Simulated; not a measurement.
Below is a relaxed structure of SnGeO2. The cell was found from a structure generator's guess, not taken from experiment.

Theory: DFT PBE, scalar-relativistic, plane waves, PAW. Cutoff 420 eV, Γ-centred mesh, Gaussian smearing, no spin polarisation.

```
Sn Ge O
1.0
     3.36462    0.00000    0.00000
     0.00000    9.85173    0.00000
     0.00000    0.00000    4.32524
Sn Ge O
2 2 4
Cartesian
  0.0000 3.7725 1.0768
  1.6823 6.0792 3.2395
  1.6823 1.0256 3.5246
  0.0000 8.8261 1.3620
  1.6823 5.1561 1.0824
  0.0000 0.0054 2.9666
  1.6823 9.8463 0.8039
  0.0000 4.6956 3.2450
```

The zero of energy is the elements' standard structures at the same level (O₂ as a molecule); no fitted shifts are applied. The references include grey tin.

Q: What space group does it have?

A: Pmn2_1 (No. 31). Conventional cell: a = 3.365 Å, b = 9.852 Å, c = 4.325 Å. Sn is surrounded by 2 O at 2.18 Å and 2 O at 2.35–2.36 Å; Ge has 1 O at 1.91 Å and 2 O at 2.05 Å; O on its first site has 2 Sn at 2.18 Å, 2 Sn at 2.35–2.36 Å and 4 O at 2.78 Å; O on its second site is surrounded by 1 Ge at 1.91 Å and 2 Ge at 2.05 Å.

Q: What is its formation energy per atom?

A: −1.162 eV/atom. A negative formation energy is needed for stability but isn't enough: competing phases decide.

Q: Is it a metal?

A: No, the gap on the 8×4×6 mesh is 1.14 eV.

The last run used an 8×4×6 mesh (in the run's order of axes) for its 8-atom cell and Gaussian smearing of 0.02 eV. No dispersion correction is applied, so the spacing and binding between layers, chains or molecules are poorly described. Kohn–Sham gaps at this level usually fall short of measured ones. This cell was reached by moving the atoms of another relaxed cell at random and relaxing again, last within the group found; it had no such test of its own.

Wall times with 8 atoms in the input, where recorded: PBE single point, 3.3 s; PBE cell relaxation, 46 s. They ran on 4 threads of Arm Neoverse V2. Launch command: `dft run input.yaml --threads 4 --pin off --max-ram 8192MiB --backend cpu --events-out ev --progress --plain --runs-dir out`. Each time covers all that its run computed. The hosts were shared with other jobs. The program was a development build.
